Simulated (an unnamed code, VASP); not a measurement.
# One calculation of MgTe, two programs

```
Mg Te
1.0
     4.66243    0.00000    0.00000
    -2.33121    4.03778    0.00000
     0.00000    0.00000   28.00000
Mg Te
1 1
Direct
  0.33333 0.66667 0.50003
  0.66667 0.33333 0.49997
```

Alike in both runs: task single point; functional PBE; dispersion D3(BJ); k mesh 9 × 9 × 1; occupations gaussian, width 0.02 eV; no spin polarisation.

|  | VASP | unnamed code |
| --- | --- | --- |
| version | VASP 6.6.1 | unnamed code |
| potentials or method | VASP PAW PBE potentials, release 64 (Mg, Te) | scalar-relativistic, plane waves, PAW |
| plane-wave cutoff (eV) | 520 | 420 |
| valence electrons in the cell | 8 | 26 |

```csv
,VASP,unnamed code,unnamed code less VASP
gap on the k mesh at the Fermi level (eV),2.38,2.39,+0.008
least direct gap on the mesh (eV),2.86,2.87,+0.011
dispersion energy (meV/atom),-128.7,-128.7,+0.04
```

The two sets of potentials don't hold the same shells in valence.

Caveats: spin-orbit coupling is left out, which moves the levels of the heavy elements.
